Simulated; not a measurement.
Structures of CdP3: which is lowest?

Plane-wave DFT with scalar-relativistic PAW potentials, cutoff 420 eV, Γ-centred meshes chosen by cell and gap, Gaussian smearing with energies taken to zero width. Every cell was relaxed (cell and atoms) in a run of its own, within the symmetry of its start. Functional: PBE.

Relaxed structures (starts from databases or built by putting these elements on another compound's sites):
A. Fm-3m, 4 atoms in the computed cell, a = 6.493 Å; sites (symmetry × multiplicity) Cd m-3m × 4, P -43m × 8 + m-3m × 4; start: built
B. Pm-3n, 8 atoms in the computed cell, a = 5.190 Å; sites (symmetry × multiplicity) Cd m-3. × 2, P -4m.2 × 6; start: built
C. P6_3/mmc, 8 atoms in the computed cell, a = 7.116 Å, c = 5.151 Å; sites (symmetry × multiplicity) Cd -6m2 × 2, P mm2 × 6; start: built
D. P6_3/m, 8 atoms in the computed cell, a = 6.924 Å, c = 5.116 Å; sites (symmetry × multiplicity) Cd -6.. × 2, P m.. × 6; start: built

Q: Rank them by energy. Could pressure change the order?

A:
| structure | group | E − E(lowest) (meV/atom) | V (Å³/atom) | gap on mesh (eV) |
| --- | --- | --- | --- | --- |
| D | P6_3/m | 0.0 | 26.55 | 0.00 |
| C | P6_3/mmc | 17.0 | 28.24 | 0.00 |
| A | Fm-3m | 244 | 17.11 | 0.00 |
| B | Pm-3n | 330 | 17.48 | 0.00 |

D is lowest, 17 meV/atom under C. A is denser by 9.45 Å³/atom, so pressure favours it: ΔE/ΔV, with ΔE in eV and 1 eV/Å³ = 160.2 GPa, gives about 4.1 GPa for equal enthalpy if both cells were rigid, a rough figure since the two compress differently. Other structures may lie lower than all of these, and vibrations aren't counted.

Timing: 4 timed runs behind this (PBE cell relaxation; inputs of 4 to 8 atoms) took 26 to 52 s of wall time each, on one thread of Arm Neoverse V1. Launch command: `dft run input.yaml --threads 1 --pin off --max-ram 2560MiB --backend cpu --events-out ev --progress --plain --runs-dir out`. The hosts were shared, and the program was a development build.
